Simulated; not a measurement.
## Li started in the widest void in rocksalt CaS, 65 atoms, charge 0

Theory: DFT, PBEsol, PAW, plane waves.

Command:

```sh
dft run in.yaml --threads 8 --pin off --max-ram 118750MiB --runs-dir r --events-out ev --progress --plain --backend cuda --devices 0, --max-vram 170GiB
```

The input less its lattice and atoms (starting moments on atoms near the defect: 1 μB in all):

```yaml
crystal:
  symmetry: { detect: false }
kpoints:
  mp_grid: { grid: [1, 1, 1], shift: [0.25, 0.25, 0.25] }
hamiltonian:
  xc: pbesol
magnetization:
  spin_polarized: true
scf:
  occupations: { method: fermi_dirac, width: 0.01 }
relax:
  f_tol: 0.03
  max_steps: 80
  escape_saddle: false
  adjacent_minimum: "off"
output:
  forces: true
  eigenvalues: true
  populations: true
```

Start:

```xyz
65
Lattice="11.2664 0.0000 0.0000 0.0000 11.2664 0.0000 0.0000 0.0000 11.2664" Properties=species:S:1:pos:R:3 pbc="T T T"
S     2.8469   11.2414   11.2457
S     2.8265    0.0062    5.6763
S     2.8069    5.6139   11.2643
S     2.8206    5.6228    5.6195
S     8.4313    0.0099    0.0069
S     8.4824   11.2393    5.6202
S     8.4594    5.6420   11.2589
S     8.4746    5.6069    5.6452
S    11.2523    2.8428    0.0026
S    11.2430    2.8010    5.6539
S    11.2507    8.4436    0.0372
S     0.0076    8.4780    5.6235
S     5.6253    2.8181   11.2656
S     5.6085    2.8324    5.6501
S     5.6559    8.4472   11.2342
S     5.6167    8.4391    5.6351
S     0.0106   11.2457    2.7954
S     0.0184   11.2650    8.4950
S     0.0201    5.6560    2.8032
S    11.2496    5.6121    8.4233
S     5.6093    0.0108    2.7960
S     5.6519   11.2558    8.4413
S     5.6374    5.6049    2.8320
S     5.6475    5.6249    8.4135
S     2.8354    2.8170    2.7957
S     2.8206    2.8239    8.4222
S     2.8429    8.4610    2.8280
S     2.8222    8.4994    8.4623
S     8.4853    2.7932    2.8289
S     8.4211    2.8204    8.4503
S     8.4391    8.4383    2.8148
S     8.4382    8.4533    8.4818
Ca   11.2648    0.0212   11.2350
Ca    0.0155   11.2409    5.6233
Ca   11.2547    5.6232   11.2514
Ca    0.0112    5.6392    5.6641
Ca    5.6229   11.2612   11.2633
Ca    5.6033   11.2333    5.6452
Ca    5.6511    5.6543   11.2291
Ca    5.6320    5.6576    5.6077
Ca    2.8047    2.8291   11.2459
Ca    2.8385    2.8265    5.6493
Ca    2.8056    8.4227    0.0538
Ca    2.8018    8.4333    5.6491
Ca    8.4383    2.8132   11.2491
Ca    8.4440    2.8264    5.6383
Ca    8.4362    8.4759    0.0000
Ca    8.4524    8.4446    5.6329
Ca    2.8283   11.2587    2.7939
Ca    2.7990    0.0049    8.4434
Ca    2.8658    5.6675    2.8006
Ca    2.7872    5.6691    8.4690
Ca    8.4439    0.0272    2.8175
Ca    8.4535   11.2629    8.4673
Ca    8.4431    5.6212    2.8004
Ca    8.4206    5.6179    8.4711
Ca   11.2648    2.8059    2.8142
Ca    0.0245    2.8204    8.4264
Ca   11.2626    8.4673    2.8352
Ca   11.2589    8.4388    8.4986
Ca    5.6320    2.8442    2.7948
Ca    5.6397    2.8351    8.4623
Ca    5.6095    8.4539    2.8076
Ca    5.6299    8.4823    8.4291
Li    4.2071    4.2048    4.2033
```

Steps:

```
 step  energy less the first (eV)  largest force component (eV/Å)
start                       0.000                           1.344
    1                      -1.052                           0.253
    2                      -1.143                           0.115
    3                      -1.188                           0.012
```

A structure on the way, about -1.14 eV from the start:

```xyz
65
Lattice="11.2664 0.0000 0.0000 0.0000 11.2664 0.0000 0.0000 0.0000 11.2664" Properties=species:S:1:pos:R:3 pbc="T T T"
S     2.8335    0.0330    0.0238
S     2.7970   11.2114    5.6548
S     2.7999    5.6623   11.2127
S     2.8775    5.5641    5.5674
S     8.4560   11.2579   11.2607
S     8.4231    0.0322    5.6199
S     8.4249    5.6169    0.0249
S     8.4999    5.6591    5.6501
S     0.0296    2.8299    0.0282
S    11.2137    2.8005    5.6574
S    11.2650    8.4539   11.2467
S     0.0270    8.4300    5.6071
S     5.6566    2.8000   11.2089
S     5.5613    2.8837    5.5656
S     5.6266    8.4236    0.0325
S     5.6511    8.5060    5.6593
S     0.0288    0.0244    2.8269
S    11.2582    0.0005    8.4599
S    11.2037    5.6525    2.7972
S     0.0342    5.6287    8.4230
S     5.6528   11.2151    2.7982
S     5.6210    0.0207    8.4240
S     5.5558    5.5656    2.8896
S     5.6606    5.6491    8.5113
S     2.8799    2.8820    2.8924
S     2.7956    2.7887    8.5161
S     2.8030    8.5023    2.7807
S     2.8277    8.4120    8.4091
S     8.5003    2.7993    2.7970
S     8.4213    2.8304    8.4208
S     8.4236    8.4261    2.8222
S     8.4581    8.4594    8.4504
Ca    0.0111    0.0119    0.0088
Ca   11.2344   11.2378    5.6411
Ca   11.2337    5.6390   11.2354
Ca    0.0244    5.6251    5.6210
Ca    5.6419   11.2363   11.2346
Ca    5.6147    0.0303    5.6228
Ca    5.6234    5.6234    0.0365
Ca    5.7756    5.7837    5.7860
Ca    2.8350    2.8412    0.0379
Ca    2.6710    2.6667    5.7963
Ca    2.8110    8.4890   11.2202
Ca    2.8285    8.4177    5.6036
Ca    8.4864    2.8008   11.2298
Ca    8.4174    2.8388    5.6171
Ca    8.4458    8.4418    0.0013
Ca    8.4833    8.4894    5.6365
Ca    2.8317    0.0313    2.8287
Ca    2.8038   11.2228    8.4826
Ca    2.6618    5.7836    2.6686
Ca    2.8368    5.6135    8.4233
Ca    8.4819   11.2422    2.8080
Ca    8.4384    0.0108    8.4398
Ca    8.4077    5.6207    2.8301
Ca    8.4885    5.6473    8.4791
Ca    0.0295    2.8290    2.8350
Ca   11.2359    2.8150    8.4818
Ca   11.2362    8.4824    2.7909
Ca    0.0062    8.4465    8.4322
Ca    5.7794    2.6736    2.6629
Ca    5.6172    2.8257    8.4174
Ca    5.6230    8.4204    2.8369
Ca    5.6453    8.4798    8.4863
Li    4.2111    4.2124    4.2252
```

End:

```
S Ca Li
1.0
    11.26644    0.00000    0.00000
     0.00000   11.26644    0.00000
     0.00000    0.00000   11.26644
S Ca Li
32 32 1
Cartesian
  2.8236 0.0149 0.0128
  2.8066 11.2291 5.6420
  2.8073 5.6432 11.2273
  2.8752 5.5765 5.5749
  8.4520 11.2660 11.2642
  8.4343 0.0165 5.6277
  8.4347 5.6290 0.0140
  8.4890 5.6441 5.6414
  0.0141 2.8247 0.0129
  11.2278 2.8090 5.6415
  11.2652 8.4530 11.2629
  0.0147 8.4366 5.6263
  5.6423 2.8083 11.2271
  5.5744 2.8773 5.5751
  5.6292 8.4357 0.0146
  5.6422 8.4911 5.6423
  0.0135 0.0148 2.8230
  11.2648 11.2663 8.4519
  11.2274 5.6431 2.8068
  0.0153 5.6300 8.4340
  5.6413 11.2289 2.8072
  5.6283 0.0152 8.4342
  5.5753 5.5755 2.8753
  5.6432 5.6431 8.4895
  2.8753 2.8761 2.8743
  2.8062 2.8060 8.4876
  2.8069 8.4883 2.8041
  2.8210 8.4339 8.4324
  8.4877 2.8078 2.8061
  8.4340 2.8221 8.4335
  8.4346 8.4359 2.8194
  8.4519 8.4528 8.4496
  0.0020 0.0028 0.0014
  11.2437 11.2458 5.6393
  11.2439 5.6402 11.2439
  0.0114 5.6288 5.6267
  5.6391 11.2450 11.2440
  5.6262 0.0131 5.6269
  5.6274 5.6283 0.0115
  5.7733 5.7760 5.7739
  2.8232 2.8239 0.0114
  2.6755 2.6769 5.7727
  2.8122 8.4726 11.2424
  2.8233 8.4393 5.6244
  8.4718 2.8122 11.2434
  8.4382 2.8247 5.6260
  8.4497 8.4502 11.2649
  8.4704 8.4730 5.6368
  2.8223 0.0131 2.8214
  2.8109 11.2435 8.4717
  2.6756 5.7740 2.6745
  2.8240 5.6261 8.4378
  8.4706 11.2458 2.8103
  8.4490 0.0016 8.4489
  8.4369 5.6283 2.8220
  8.4711 5.6400 8.4704
  0.0126 2.8237 2.8211
  11.2434 2.8129 8.4717
  11.2439 8.4729 2.8088
  0.0003 8.4512 8.4477
  5.7728 2.6765 2.6743
  5.6260 2.8241 8.4370
  5.6267 8.4391 2.8227
  5.6383 8.4717 8.4715
  4.2246 4.2256 4.2251
```

The calculation finished and met its thresholds.

Time: 4.4 s of wall time on one NVIDIA GB200 with 8 processor threads, on a host shared with other runs; peak host memory 2 GiB.

(1) How much energy did the relaxation gain, and which atom moved most?

The moment started at 1 μB and ended at 0.9 μB; no other spin state is shown. The one k point has no symmetry partners, which can distort the end along one axis.

Answers

(1) 1.19 eV in 3 steps, from a start with small random displacements (neighbours that lie too close to an added atom are first pushed off); atom 42 (Ca) moved 0.25 Å, the median atom 0.04 Å (drift of the whole cell removed).
